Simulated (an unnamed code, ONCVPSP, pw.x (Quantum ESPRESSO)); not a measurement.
**pw.x on bcc As: one setting changed**

Potential: optimised norm-conserving Vanderbilt (ONCV), ONCVPSP 4.0.1.1 (patched build), PBE; core [Ar] 3d10, reference 4s2 4p3; waves: 4s: rc 1.60 bohr, ncon 3, nbas 7, qcut 3.3 1/bohr, 2 projectors, debl 0.4 Ha; 4p: rc 2.10 bohr, ncon 3, nbas 7, qcut 3.2 1/bohr, 2 projectors, debl 1.4 Ha; d scattering state at 0.28 Ha: rc 2.10 bohr, ncon 3, nbas 7, qcut 4.8 1/bohr, 2 projectors, debl 2.4 Ha; local part: polynomial inside 1.50 bohr (lpopt 3, dvloc0 0 Ha); core correction: Teter function fitted to the true core (icmod 2), fcfact 0.15. In the s channel the program set the typed energies aside and used -0.533, 0.250 Ha.

The reference run (k-mesh 14³, cutoffs 165/660 Ry, Fermi–Dirac 0.01 Ry, mixing_beta 0.4, conv_thr 1e-9, no spin) gives -0.44 GPa at 19.100 Å³/atom, where all-electron LAPW gives -0.22 GPa. This run, with its own iteration cap, changes smearing to fermi, a wrong or extreme entry chosen on purpose.

```
&control
  calculation='scf', prefix='x', pseudo_dir='./', outdir='./tmp', tstress=.true., disk_io='none'
/
&system
  ibrav=0, nat=1, ntyp=1, ecutwfc=165, ecutrho=660, nbnd=9,
  occupations='smearing', smearing='fermi', degauss=0.01
/
&electrons
  conv_thr=1e-09, mixing_beta=0.4, electron_maxstep=70
/
ATOMIC_SPECIES
As 1.0 As.UPF
CELL_PARAMETERS angstrom
  -1.68393165 1.68393165 1.68393165
  1.68393165 -1.68393165 1.68393165
  1.68393165 1.68393165 -1.68393165
ATOMIC_POSITIONS crystal
As 0.0000 0.0000 0.0000
K_POINTS automatic
14 14 14 0 0 0
```

```bash
pw.x < As.scf.in > As.scf.out
```

Q: How does the run end?

A: It stops with "set_occupations: smearing fermi unknown".

```
Error in routine  set_occupations (1):
      smearing fermi unknown
```

Cost: one of the runs behind this, made with ONCVPSP, needed 4.5 s on one thread of Arm Neoverse N1. Launch command: `oncvpsp.x < As.dat > As.out`. The host was shared, so the time is rough. The version of Quantum ESPRESSO was 7.5.
